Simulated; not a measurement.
input.yaml

```yaml
crystal:
  lattice:
    - [3.7613687951, 0.0, 0.0]
    - [-1.8806843976, 3.2574409295, 0.0]
    - [0.0, 0.0, 12.3151766699]
  atoms:
    - { symbol: Pr, position: [0.0, 1.0, 1.0], spin: 2.516 }
    - { symbol: Pr, position: [0.0, 1.0, 0.5], spin: 2.516 }
    - { symbol: Pr, position: [0.3333333333, 0.6666666667, 0.75], spin: 2.5 }
    - { symbol: Pr, position: [0.6666666667, 0.3333333333, 0.25], spin: 2.5 }
hamiltonian:
  xc: rpbe
  pseudopotentials:
    kind: paw
    paw:
      Pr: "pseudopotentials/Pr.paw"
basis:
  ecutwfc: 420
  fft_grid_basis: typed
kpoints:
  mp_grid: { grid: [13, 13, 4], shift: [0, 0, 0] }
magnetization:
  spin_polarized: true
scf:
  occupations: { method: fermi_dirac, width: 0.05 }
output:
  stress: true
```

Output

```
band count auto-derived: 59 (N_el = 52.0; filled up to band 26; 38 by the electrons, moments and atoms)
Engine: dft, x86_64-unknown-linux-gnu
Pseudopotentials: kind: paw
Pseudopotential: Pr, paw, valence charge 13, recommended cutoff 420 eV (normal) 
Functional definition: RPBE
  parameter kappa = 0.804
  parameter beta = 0.06672455060314922
  exchange = rpbe_x(kappa = kappa, mu = beta*pi^2/3)
  correlation = pbe_c(beta = beta)
Crystal: 4 atoms, lattice volume = 150.891 Å³
Basis set: ecut = 420 eV, 2969 PW (Γ)
Bands: 59, of which v1, the nominal top of the filled ones, is band 26 counted from 1 (25 counted from 0)
Symmetry: 24 space group operations
Space group: P63/mmc (ITA 194), of the structure as read, at distance tolerance 5.3e-5 Å
Magnetic group: BNS 194.263 (UNI 1493), of the structure as read, at distance tolerance 5.3e-5 Å
k-points: 63 of 676
Non-local potential: Pr, projectors of the file, l = 0: 3, l = 1: 2, l = 2: 2, l = 3: 3
PAW form: soft (Blöchl's): semilocal exchange-correlation on the pseudo side does not see the compensation charge
PAW frozen core: Pr, regenerated for the run's functional, and the local potential with it (the file was generated under x = pbe(κ = 0.804, μ = 0.2195149727645171), c = pbe(β = 0.06672455060314922))
PAW one-centre angular grid: Pr, 590 points (default); XC on 64 Gauss nodes
Initial density: superposition of atomic densities (chi_scale 0.1, normalization cell)
Starting moments: Σ|m| = 10.032 μB on 4 of 4 sites
Initial wavefunctions: pseudopotential atomic-orbital guess
Functional: x = rpbe, c = pbe(β = 0.06672455060314922)
iter 1 solved again at ethr=3.41e-4 eV; its pass at ethr=3.10e-3 eV (dr2=1.77e-1 eV) is discarded
SCF iter   1: F=—  HF=-27775.127374 eV  |F-HF|=—  |Δ(HF+E_count)|=         —  Δρ=3.35e-2 (↑3.05e-2 ↓3.35e-2)  dr2=1.81e-1  dr2_m=1.38e0  M=9.998 μB ∫|m|=9.998 μB  β_m=0.30  ethr=3.41e-4  ⟨swp⟩=1.3  Hψ=32627  notcnv=0
Mixer restart at iter 1: flushing history
spin=Collinear: Kerker preconditioning applied to the charge; magnetization (m = ρ↑ − ρ↓) channel mixes plain (no charge-response kernel on spin).
SCF iter   2: F=—  HF=-27775.821173 eV  |F-HF|=—  |Δ(HF+E_count)|=   6.94e-1  Δρ=2.40e-2 (↑2.38e-2 ↓2.40e-2)  dr2=4.60e-2  dr2_m=7.79e-1  M=10.176 μB ∫|m|=10.176 μB  β_m=0.65  ethr=3.41e-4  ⟨swp⟩=2.0  Hψ=13443  notcnv=0
...
Free energy (F): -27777.775829 eV
Harris-Foulkes:  -27777.775829 eV  (|F-HF|=1.10e-9)
Internal energy: -27777.587191 eV  (E = F + TS)
E sigma→0 (E₀):  -27777.681510 eV
Entropy (-TS):   -0.188638 eV (-47.159 meV/atom)
Fermi energy:    10.968745 eV
--- Per-component energies (eV) ---
  E_band       = -148.942431
  E_kinetic    = 1349.197425
  E_local      = -2615.058778  (includes V_loc(G=0)·N_el)
  E_nonlocal   = 282.142015
  E_hartree    = 910.096996
  E_xc         = -882.327319
  E_vxc        = -963.496311  (∫ρ·V_xc dr)
  E_paw        = -22629.828953  (= ΣΔE_a)
  E_vpaw       = -21.921210  (= ΣTr[D̂ρ^β])
  E_aug_tail   = 0.000000  (compensation charges beyond the density's cutoff)
  E_ewald      = -4191.457120
  E_core_change = -0.351456  (= ΣΔE_core)
  E_smearing   = -0.188638  (= −TS)
  E_closure    = 0.000000  (closes the sum)
  Σ components = -27777.775829   (vs F -27777.775829, Δ=0.00e0)
--- Stress (GPa, compression-positive) ---
       -0.276059      -0.259410       0.000000
       -0.259410       0.023481       0.000000
        0.000000       0.000000      -0.291643
  P = ⅓ Tr σ = -0.1814 GPa (-1.814 kbar)
--- Band table (eV; the first three rows and the last of 294) ---
  k-point 0 ↑: bands = ["-25.1527", "-25.0973", "-25.0939", "-25.0375", "-7.6668", "-7.1976", "-7.1970", "-6.8056", "-6.7858", "-6.7524", "-6.7315", "-6.7281", "-6.7210", "-6.6772", "-6.6750", "-6.6588", "7.1287", "8.4493", "8.4560", "8.9983", "10.4521", "10.5037", "10.5451", "10.6088", "10.6565", "10.7238", "10.7695", "10.7829", "10.8222", "10.8225", "10.8443", "10.9080", "11.4273", "11.4640", "11.4850", "11.5025", "11.5217", "11.5310", "11.5717", "11.6142", "11.6229", "11.7173", "11.7474", "11.7545", "11.8428", "11.8582", "11.8814", "11.9037", "11.9105", "12.0016", "12.2732", "12.2865", "12.3435", "12.3487", "12.4011", "12.7963", "12.8132", "12.8435", "12.9297"]
  k-point 1 ↑: bands = ["-25.1484", "-25.1176", "-25.0735", "-25.0420", "-7.6325", "-7.3820", "-7.0056", "-6.8009", "-6.7810", "-6.7683", "-6.7501", "-6.7199", "-6.7155", "-6.6956", "-6.6820", "-6.6637", "7.2359", "7.9811", "8.8038", "8.9962", "10.4668", "10.4985", "10.5803", "10.6365", "10.6468", "10.7264", "10.7681", "10.7861", "10.8080", "10.8100", "10.8599", "10.9010", "11.4400", "11.4638", "11.4835", "11.4948", "11.5275", "11.5524", "11.5627", "11.6311", "11.6365", "11.6914", "11.7241", "11.7428", "11.8424", "11.8499", "11.8828", "11.8970", "11.9814", "12.0629", "12.3342", "12.3361", "12.3487", "12.4139", "12.4177", "12.6645", "12.7201", "12.7404", "12.8449"]
  k-point 2 ↑: bands = ["-25.1361", "-25.1361", "-25.0546", "-25.0546", "-7.5336", "-7.5336", "-6.8375", "-6.8375", "-6.7876", "-6.7876", "-6.7667", "-6.7667", "-6.6957", "-6.6957", "-6.6774", "-6.6774", "7.5394", "7.5394", "8.9604", "8.9604", "10.4852", "10.4852", "10.6217", "10.6217", "10.7100", "10.7100", "10.7743", "10.7743", "10.7955", "10.7955", "10.8828", "10.8828", "11.4586", "11.4586", "11.4841", "11.4841", "11.5435", "11.5435", "11.6117", "11.6117", "11.6753", "11.6753", "11.6946", "11.6946", "11.8431", "11.8431", "11.8877", "11.8877", "12.1817", "12.1817", "12.2893", "12.2893", "12.4619", "12.4619", "12.4718", "12.4718", "12.6803", "12.6803", "12.6965"]
  k-point 146 ↓: bands = ["-23.9036", "-23.9036", "-23.8770", "-23.8770", "-6.6962", "-6.6962", "-6.6349", "-6.6349", "-6.1863", "-6.1863", "-6.1074", "-6.1074", "-6.0301", "-6.0301", "-5.9403", "-5.9403", "9.9290", "9.9290", "10.1456", "10.1456", "10.6388", "10.6388", "12.0293", "12.0293", "12.0803", "12.0803", "12.4078", "12.4078", "12.4561", "12.4561", "12.4828", "12.4828", "12.5000", "12.5000", "12.5151", "12.5151", "12.5707", "12.5707", "12.6084", "12.6084", "12.9492", "12.9492", "13.0541", "13.0541", "13.1604", "13.1604", "13.1974", "13.1974", "13.2322", "13.2322", "13.2524", "13.2524", "13.3565", "13.3565", "13.6897", "13.6897", "14.0787", "14.0787", "15.9831"]
Error: SIGTERM received: cancelled ahead of the end of the searches for a lower state and the checks behind the self-consistent cycle: the result that stood is reported, with what was made of it, and may lie above the state on which the run would have ended. A resume of goes on from the state saved last, or from a result that was left at `state.next`, and makes the searches and checks that nothing else bars: give the resume the same folder of runs
Name the folder of runs with --runs-dir
```

The calculation hadn't finished when its time ran out.

With an open f shell the SCF can settle in more than one state.

Timing: the RPBE equation of state behind this (4 atoms in its input) was stopped at its time limit after 14 min of wall time on 4 threads (processor not recorded). The program was a development build.
